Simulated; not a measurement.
This input for LuSb in the NiAs-type structure was spoiled on purpose:

```yaml
crystal:
  lattice:
    - [4.299627981068, -2.886733013085e-11, 0.0]
    - [-2.149813990509, 3.723587058442, 0.0]
    - [0.0, 0.0, 7.2454871474]
  atoms:
    - { symbol: Lu, position: [0.0, 0.0, 0.0], spin: 2.0 }
    - { symbol: Lu, position: [0.0, 0.0, 0.5] }
    - { symbol: Sb, position: [0.3333333333333, 0.6666666666667, 0.25] }
    - { symbol: Sb, position: [0.6666666666667, 0.3333333333333, 0.75] }
basis:
  ecutwfc: 420
  ecutrho_ratio: 4
kpoints:
  mp_grid: { grid: [8, 8, 6] }
hamiltonian:
  xc: pbe
scf:
  occupations: { method: gaussian, width: 0.05 }
  max_iter: 100
output:
  forces: true
  stress: true
```

Launched as:
```sh
dft run input.yaml --threads 2 --pin off --max-ram 2662MiB --backend cpu --events-out ev --progress --plain --runs-dir out
```

Problem. What is wrong with it?

Solution. A moment without spin polarisation. Against the sound input: crystal.atoms[0].spin: 2.0 (the cap on iterations is only a precaution).

What the program printed:

```
Error: inconsistent input (magnetization.spin_polarized): false but per-atom `spin:`, `per_species`, `initial_magnetization`, `magnetic_field`, or `spin_locking` is set
```

The input was refused before any iteration. Run time: 0.02 s on 2 threads of Arm Neoverse V2, on a shared host, peak memory 0.03 GiB. The run before the change (PBE, 420 eV, 8×8×6 mesh) gave:

```tsv
run	P (GPa)	gap on the mesh (eV)	cell moment (μB)	largest force component (eV/Å)
sound	0.0	metal	–	0.000
```

This is a trial structure: such lanthanide and actinide compounds mostly take the rock-salt structure.
